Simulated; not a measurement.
Level of theory: DFT PBE, scalar-relativistic, plane waves, PAW, and for the lanthanide a 4f-in-core norm-conserving potential. Settings: cutoff 690 eV, Γ-centred meshes spaced at most about 0.3 Å⁻¹, and about 0.25 Å⁻¹ or finer for metals (2π included), Gaussian smearing. No spin polarisation.

Temperature and zero-point effects are left out.

Problem. Order these relaxed structures of SmHf3As by energy, lowest first, with the energy over the lowest of them.
A.

```xyz
5
Lattice="5.0663 0.0000 0.0000 0.0000 5.0663 0.0000 0.0000 0.0000 5.0663" Properties=species:S:1:pos:R:3 pbc="T T T"
Sm    0.0000    0.0000    0.0000
Hf    2.5331    2.5331    0.0000
Hf    0.0000    2.5331    2.5331
Hf    2.5331    0.0000    2.5331
As    2.5331    2.5331    2.5331
```

B.

```xyz
5
Lattice="5.6271 0.0000 0.0000 -2.8135 4.8732 0.0000 0.0000 0.0000 5.6119" Properties=species:S:1:pos:R:3 pbc="T T T"
Sm    0.0000    0.0000    2.8059
Hf    2.8135    0.0000    0.0000
Hf   -1.4068    2.4366    0.0000
Hf    1.4068    2.4366    0.0000
As    0.0000    0.0000    0.0000
```

Solution. A (0 meV/atom), B (432 meV/atom). Forms: A antiperovskite type, Pm-3m; B P6/mmm. Counting Hf or Sm atoms around As (for each partner element, those within 1.25 times its shortest distance or 1.15 times the sum of covalent radii, where it is the nearest in units of that sum or under 1.3): A has As 6; B has As 8. Both come from invented guesses. The lowest form computed isn't among them: it has space group P4/mmm (No. 123), 25.7 Å³/atom and lies 214 meV/atom below the best shown.

Spin–orbit coupling, which can matter for Hf, is left out. Cells relaxed within their symmetry can be saddle points. Some types were kept out of the candidates beforehand, so the set may lack a known form.

The lanthanide is trivalent by construction, without f bands, f moments or other valences.
